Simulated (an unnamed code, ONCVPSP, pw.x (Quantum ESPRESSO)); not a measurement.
pw.x on fcc W: one setting changed

Potential: optimised norm-conserving Vanderbilt (ONCV), ONCVPSP 4.0.1.1 (patched build), PBEsol; core [Kr] 4d10 4f14, reference 5s2 5p6 5d4 6s1 6p1; waves: 5s+6s: rc 1.62 bohr, ncon 4, nbas 8, qcut 5.2 1/bohr, 2 projectors; 5p+6p: rc 1.44 bohr, ncon 3, nbas 7, qcut 7.6 1/bohr, 2 projectors; 5d: rc 2.12 bohr, ncon 4, nbas 9, qcut 6.7 1/bohr, 1 projector; local part: polynomial inside 1.06 bohr (lpopt 5, dvloc0 0 Ha); core correction: Teter function, fcfact 2.75, rcfact 1.5.

The reference run (k-mesh 14³, cutoffs 155/620 Ry, Fermi–Dirac 0.01 Ry, mixing_beta 0.4, conv_thr 1e-9, no spin) gives -3.56 GPa at 15.995 Å³/atom, where all-electron LAPW gives 0.14 GPa. This run, with its own iteration cap, changes smearing to box, a wrong or extreme entry chosen on purpose.

```
&control
  calculation='scf', prefix='x', pseudo_dir='./', outdir='./tmp', tstress=.true., disk_io='none'
/
&system
  ibrav=0, nat=1, ntyp=1, ecutwfc=155, ecutrho=620, nbnd=15,
  occupations='smearing', smearing='box', degauss=0.01
/
&electrons
  conv_thr=1e-09, mixing_beta=0.4, electron_maxstep=70
/
ATOMIC_SPECIES
W 1.0 W.UPF
CELL_PARAMETERS angstrom
  0.00000000 1.99979164 1.99979164
  1.99979164 0.00000000 1.99979164
  1.99979164 1.99979164 0.00000000
ATOMIC_POSITIONS crystal
W 0.0000 0.0000 0.0000
K_POINTS automatic
14 14 14 0 0 0
```

```bash
pw.x < W.scf.in > W.scf.out
```

Problem. How does the run end?

Solution. It stops with "set_occupations: smearing box unknown".

```
Error in routine  set_occupations (1):
      smearing box unknown
```

One of the runs behind this, made with ONCVPSP, took 4.9 s on one thread of Arm Neoverse V2. Command: `oncvpsp.x < W.dat > W.out`. The host was shared with other jobs, which can slow a run. Quantum ESPRESSO was version 7.5.
